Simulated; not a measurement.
**Two states of NiSb**

```yaml
crystal:
  lattice:
    - [5.45793, 2.72897, 2.72897]
    - [2.72897, 5.45793, 2.72897]
    - [2.72897, 2.72897, 5.45793]
  atoms:
    - { symbol: Ni, position: [0.00000, 0.00000, 0.00000] }
    - { symbol: Ni, position: [0.50000, 0.50000, 0.50000] }
    - { symbol: Sb, position: [0.25000, 0.25000, 0.25000] }
    - { symbol: Sb, position: [0.75000, 0.75000, 0.75000] }
```

Single point with r2SCAN, with U_eff = 6.5 eV on Ni d (all-electron-ortho-atomic projectors). Cutoff 500 eV, PAW datasets, 6×6×6 Γ-centred k mesh, fermi-dirac filling (width 0.1 eV).

State A: Ni1 up, Ni2 down (collinear spin). State B: Ni1 up, Ni2 up (collinear spin).

Problem. Which state is lower, and how do they differ?

Solution. State B is lower by 13.7 meV an atom at zero smearing.

```tsv
state	free energy (meV/atom)	largest moment in a small sphere (μB)	net moment (μB/cell)	gap on mesh (eV)	pressure (GPa)	largest force (eV/Å)
A	13.4	0.98	0.00	metal	0.0	0.59
B	0.0	0.99	1.67	metal	-0.2	0.55
```

Origin: a known structure type with other elements, at an estimated volume, so it need not be a known compound. Caveats: the state breaks the symmetry of the cell; the k mesh is coarse if the cell is a metal.

Time and hardware: of two timed runs behind this (inputs of 4 atoms), the shorter needed 14 min of wall time and the longer 15 min, on one thread (processor not recorded). The program was a development build.
